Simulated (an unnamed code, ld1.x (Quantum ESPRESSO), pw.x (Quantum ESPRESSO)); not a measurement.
## From atom to crystal: TM potential for hafnium

```
Element                 : Hf (Z = 72)
Generator               : ld1.x (Quantum ESPRESSO) 7.5
Type                    : norm-conserving Troullier–Martins (Kleinman–Bylander form)
Functional              : PBE
Relativity              : scalar-relativistic
Frozen core             : [Xe] 4f14
Valence charge          : 4
Reference configuration : 5d2 6s2 6p0
Partial waves           : 6s (bound): rc 3.10 bohr; 5d (bound): rc 2.20 bohr; 6p (bound, empty): rc 3.45 bohr
Local potential         : the p channel
Core correction         : none
```

Crystal test: sc Hf in pw.x 7.5, no spin, 11³ k-points, Fermi–Dirac smearing 0.01 Ry, cutoffs 40/160 Ry. The reference is all-electron LAPW (unnamed code) with the same functional, mesh and smearing; V0 and B0 come from Birch–Murnaghan fits to the pressures at five volumes. Errors are pseudo minus all-electron; Δ is the rms difference of the E(V) curves that follow from these fits, minima aligned, over ±6 % about the mean V0. Mesh and smearing are coarse, so the numbers serve the comparison and aren't converged zero-temperature values; the lattice is a test structure that the element need not adopt.

All-electron: a0 = 2.920 Å (V0 = 24.89 Å³/atom), B0 = 72.2 GPa.

How far does the potential miss the all-electron equation of state?

mean pressure error (GPa): +9.05. The pressure does not cross zero within the volumes sampled, so no fit is given. The largest radius (3.45 bohr) exceeds half the bond length (2.76 bohr), so the spheres overlap, which is one possible source of error among others. This is a poor potential for the solid.

```tsv
V (Å³/atom)	P all-electron (GPa)	P pseudo (GPa)
23.742	3.69	14.20
24.367	1.59	11.30
24.992	-0.29	8.69
25.617	-1.98	6.35
26.242	-3.49	4.25
```

At the middle volume, how do free energy and pressure move when the wave cutoff is lowered (ecutrho kept at four times it)?

| cutoff (Ry) | shift of F (meV/atom) | shift of P (GPa) |
| --- | --- | --- |
| 18 | +497.6 | -10.80 |
| 24 | +60.0 | -2.19 |
| 32 | +1.4 | -0.09 |

The run at the middle volume (56 k-points, 7 iterations) took about 2.6 s on one core of a shared host (Neoverse-V2, 96 threads, 742 GiB, load 30).
